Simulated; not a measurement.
An input (plane waves, PAW) for rocksalt-structured LaSe that has something wrong with it:

```yaml
crystal:
  lattice:
    - [0.0, 3.0529515196, 3.0529515196]
    - [3.0529515196, 0.0, 3.0529515196]
    - [3.0529515196, 3.0529515196, 0.0]
  atoms:
    - { symbol: La, position: [0.5, 0.5, 0.5] }
    - { symbol: Se, position: [0.0, 0.0, 0.0] }
basis:
  ecutwfc: 420
  ecutrho_ratio: 4
kpoints:
  mp_grid: { grid: [10, 10, 10] }
hamiltonian:
  xc: pbe
scf:
  occupations: { method: fixed }
  max_iter: 100
output:
  forces: true
  stress: true
magnetization:
  noncollinear: true
  spin_orbit: true
```

Launched as:
```sh
dft run input.yaml --threads 4 --pin off --max-ram 8192MiB --backend cpu --events-out ev --progress --plain --runs-dir out
```

What the program printed:

```
SCF iter   1: F=—  HF=-11729.638255 eV  |F-HF|=—  |Δ(HF+E_count)|=         —  Δρ=7.46e-2  dr2=6.24e0  dr2_m=0.00e0 (ungated)  ethr=3.10e-3  |M|=0.00e0 ∫|m|=0.00e0 μB  |m|>n=0.0e0 m-floor=0.0e0 τ_xc=0.0e0  β_m=0.30  ⟨swp⟩=3.1  Hψ=3612  notcnv=0  defer=148
SCF iter   2: F=—  HF=-11728.284304 eV  |F-HF|=—  |Δ(HF+E_count)|=    1.35e0  Δρ=2.91e-2  dr2=3.55e-1  dr2_m=0.00e0 (ungated)  ethr=3.10e-3  |M|=0.00e0 ∫|m|=0.00e0 μB  |m|>n=0.0e0 m-floor=0.0e0 τ_xc=0.0e0  β_m=0.28  ⟨swp⟩=6.9  Hψ=2606  notcnv=0  defer=184
SCF iter   3: F=—  HF=-11728.181289 eV  |F-HF|=—  |Δ(HF+E_count)|=   1.03e-1  Δρ=1.84e-2  dr2=1.19e-1  dr2_m=0.00e0 (ungated)  ethr=1.32e-3  |M|=0.00e0 ∫|m|=0.00e0 μB  |m|>n=0.0e0 m-floor=0.0e0 τ_xc=0.0e0  β_m=0.64  ⟨swp⟩=4.3  Hψ=1382  notcnv=0  defer=178
SCF iter   4: F=—  HF=-11728.142251 eV  |F-HF|=—  |Δ(HF+E_count)|=   3.90e-2  Δρ=7.37e-3  dr2=4.50e-2  dr2_m=0.00e0 (ungated)  ethr=4.40e-4  |M|=0.00e0 ∫|m|=0.00e0 μB  |m|>n=0.0e0 m-floor=0.0e0 τ_xc=0.0e0  β_m=0.82  ⟨swp⟩=5.8  Hψ=1732  notcnv=0  defer=190
SCF iter   5: F=—  HF=-11728.130681 eV  |F-HF|=—  |Δ(HF+E_count)|=   1.16e-2  Δρ=2.65e-3  dr2=4.17e-3  dr2_m=0.00e0 (ungated)  ethr=1.67e-4  |M|=0.00e0 ∫|m|=0.00e0 μB  |m|>n=0.0e0 m-floor=0.0e0 τ_xc=0.0e0  β_m=0.62  ⟨swp⟩=5.7  Hψ=1767  notcnv=0  defer=194
SCF iter   6: F=—  HF=-11728.129149 eV  |F-HF|=—  |Δ(HF+E_count)|=   1.53e-3  Δρ=1.40e-3  dr2=1.25e-3  dr2_m=0.00e0 (ungated)  ethr=1.54e-5  |M|=0.00e0 ∫|m|=0.00e0 μB  |m|>n=0.0e0 m-floor=0.0e0 τ_xc=0.0e0  β_m=0.76  ⟨swp⟩=4.9  Hψ=1752  notcnv=0  defer=188
SCF iter   7: F=—  HF=-11728.128703 eV  |F-HF|=—  |Δ(HF+E_count)|=   4.46e-4  Δρ=1.85e-4  dr2=2.09e-5  dr2_m=0.00e0 (ungated)  ethr=4.63e-6  |M|=0.00e0 ∫|m|=0.00e0 μB  |m|>n=0.0e0 m-floor=0.0e0 τ_xc=0.0e0  β_m=0.83  ⟨swp⟩=4.5  Hψ=1500  notcnv=0  defer=190
SCF iter   8: F=—  HF=-11728.128695 eV  |F-HF|=—  |Δ(HF+E_count)|=   7.85e-6  Δρ=1.66e-5  dr2=1.63e-7  dr2_m=0.00e0 (ungated)  ethr=7.73e-8  |M|=0.00e0 ∫|m|=0.00e0 μB  |m|>n=0.0e0 m-floor=0.0e0 τ_xc=0.0e0  β_m=0.91  ⟨swp⟩=2.6  Hψ=1393  notcnv=0  defer=186
SCF iter   9: F=-11728.128695 eV  HF=-11728.128695 eV  |F-HF|=4.06e-9  |Δ(HF+E_count)|=   8.65e-8  Δρ=2.34e-6  dr2=3.97e-9  dr2_m=0.00e0 (ungated)  ethr=3.70e-10  |M|=0.00e0 ∫|m|=0.00e0 μB  |m|>n=0.0e0 m-floor=0.0e0 τ_xc=0.0e0  ⟨swp⟩=17.1  Hψ=5817  notcnv=0
```

```
SCF 1 converged in 9 iterations: F = -11728.128695 eV  dr2 = 3.97e-9
SCF converged after 9 iterations
Magnetization: |M| = 0.0000 μB,  M = (+0.0000, +0.0000, +0.0000) μB
Absolute magnetization: 0.0000 μB (∫|m|)
  site 0: m = (+0.0000, +0.0000, +0.0000) μB, |m| = 0.0000 μB  (R = 1.26 Å)
  site 1: m = (+0.0000, +0.0000, +0.0000) μB, |m| = 0.0000 μB  (R = 1.26 Å)
Free energy (F): -11728.128695 eV
E sigma→0 (E₀):  -11728.128695 eV
Fermi energy:    13.050111 eV
--- Forces (eV/Å), atoms counted from 1 ---
  atom   1  La     0.00000000     0.00000000     0.00000000
  atom   2  Se     0.00000000     0.00000000     0.00000000
--- Stress (GPa, compression-positive) ---
        2.056537       0.000000       0.000000
        0.000000       2.056537       0.000000
        0.000000       0.000000       2.056537
  P = ⅓ Tr σ = 2.0565 GPa (20.565 kbar)
```

Problem. What is wrong with it?

Solution. Fixed occupations whatever the gap. Against the sound input: scf.occupations: {"method": "gaussian", "width": 0.05} → {"method": "fixed"} (the cap on iterations is only a precaution).

The run converged all the same; its warnings (band overlap at count, metallic iterate, unresolved pair at count) point to the fault. Its energy lies 253 meV/atom from the sound one. It ran for 11 s on 4 threads of AMD EPYC (Zen 3) (shared host), peak memory 0.7 GiB. The run before the change (PBE with spin–orbit coupling, 420 eV, 10×10×10 mesh) gave:

```tsv
run	P (GPa)	gap on the mesh (eV)	cell moment (μB)	largest force component (eV/Å)
sound	0.0	metal	0.00 (no moment typed)	0.000
spoiled	2.1	metal	0.00 (no moment typed)	0.000
```

The start was a prototype's sites filled with these elements; the Crystallography Open Database holds the compound in this structure.
